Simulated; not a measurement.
PAs (buckled honeycomb monolayer), relaxed with r2SCAN. The sheet's in-plane cell has a = 3.433 Å, b = 3.433 Å (γ = 120.0°), and its outermost atoms lie 1.30 Å apart along the normal. Around P lie 3 As at 2.37 Å; around As lie 3 P at 2.37 Å.

```
P As
1.0
     3.43350    0.00000    0.00000
    -1.71675    2.97350    0.00000
     0.00000    0.00000   26.28277
P As
1 1
Cartesian
  0.0000 1.9823 8.4712
  1.7167 0.9912 9.7702
```
Two periodic directions, a and b.

3 runs of a plane-wave code on this cell differ in the functional (and in the settings that go with it). Levels are in eV from each run's valence top; v1 is the last filled band, c1 the first empty one.

Run A, mean stress -1.3 N/m (compression positive):
```tsv
point	v2	v1	c1	c2
Γ	0.00	0.00	2.71	3.81
M	-2.03	-1.35	2.02	3.47
K	-1.80	-1.71	2.17	5.11
Γ–M (0.67)	-1.67	-0.38	1.80	4.10
```

Run B, mean stress -0.3 N/m (compression positive):
```tsv
point	v2	v1	c1	c2
Γ	0.00	0.00	4.43	5.44
M	-2.26	-1.53	3.50	4.99
K	-2.03	-2.01	3.64	6.83
Γ–M (0.67)	-1.85	-0.49	3.26	5.70
```

Run C, mean stress 0.0 N/m (compression positive):
```tsv
point	v2	v1	c1	c2
Γ	0.00	0.00	3.35	4.10
M	-2.13	-1.35	2.44	3.86
K	-1.85	-1.77	2.54	5.62
Γ–M (0.67)	-1.75	-0.38	2.21	4.58
```

Question: Match the runs to LDA, r2SCAN, PBE0.

Answer: A is LDA, B is PBE0, C is r2SCAN. In order of the gap: LDA 1.80, r2SCAN 2.21, PBE0 3.26 eV. The stress vanishes for r2SCAN, which relaxed the cell.

(Calculated; spin-unpolarised; the phase may be known or hypothetical.)

Spin-orbit coupling is left out.

The program warns that its thresholds are loose for a hybrid's stress.

Where an edge lies off the special points, it is a point of the mesh or the k point where a search put PBE's edge or least direct gap, reused for the other functionals, whose own edges may lie a little apart.

The meshes of the hybrids are coarse, so their gaps aren't converged to the digits shown.
